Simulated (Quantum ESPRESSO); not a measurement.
This Quantum ESPRESSO 7.5 run on TiI2 needs a look.

File pw.in:

```
&CONTROL
  calculation = 'scf'
  prefix = 'pwscf'
  outdir = './tmp'
  pseudo_dir = './pseudo'
  tprnfor = .true.
  disk_io = 'low'
/
&SYSTEM
  ibrav = 0
  nat = 3
  ntyp = 2
  ecutwfc = 36
  ecutrho = 216
  nbnd = 23
  occupations = 'smearing'
  smearing = 'gaussian'
  degauss = 0.00367493
  nosym = .true.
&ELECTRONS
  conv_thr = 1.2d-07
  electron_maxstep = 50
  mixing_beta = 0.3
  mixing_ndim = 12
/
ATOMIC_SPECIES
Ti    47.8670 Ti.GGA_PBE-JTH.UPF
I    126.9045 I.GGA_PBE-JTH.UPF
CELL_PARAMETERS angstrom
   0.0000000000    3.6670445300    3.6670445300
   3.6670445300    0.0000000000    3.6670445300
   3.6670445300    3.6670445300    0.0000000000
ATOMIC_POSITIONS crystal
Ti     0.0000000000    0.0000000000    0.0000000000
I      0.2500000000    0.2500000000    0.2500000000
I      0.7500000000    0.7500000000    0.7500000000
K_POINTS automatic
5 5 5 0 0 0
HUBBARD {ortho-atomic}
U Ti-3d 2.0
```

Potentials or basis: JTH 2.0 PBE.

Run with:

```sh
$ OMP_NUM_THREADS=1 pw.x -in pw.in > pw.out
```

pw.out:

```text
This program is part of the open-source Quantum ESPRESSO suite
     for quantum simulation of materials; please cite
         "P. Giannozzi et al., J. Phys.:Condens. Matter 21 395502 (2009);
         "P. Giannozzi et al., J. Phys.:Condens. Matter 29 465901 (2017);
         "P. Giannozzi et al., J. Chem. Phys. 152 154105 (2020);
     in publications or presentations arising from this work. More details at

 %%%%%%%%%%%%%%%%%%%%%%%%%%%%%%%%%%%%%%%%%%%%%%%%%%%%%%%%%%%%%%%%%%%%%%%%%%%%%%
     Error in routine  read_namelists (1):
      bad line in namelist &system: "&ELECTRONS" (error could be in the previous line)
 %%%%%%%%%%%%%%%%%%%%%%%%%%%%%%%%%%%%%%%%%%%%%%%%%%%%%%%%%%%%%%%%%%%%%%%%%%%%%%

     stopping ...
```

**Question.** How did it end, and where is the flaw?

**Answer.** The program refused the input. The input holds a flaw that was put in on purpose: missing end of a namelist.

Cost: the Quantum ESPRESSO run behind this (3 atoms in its input) lasted 0.01 s of wall time on one thread of Arm Neoverse V1. The host was shared with other jobs, which can slow a run.
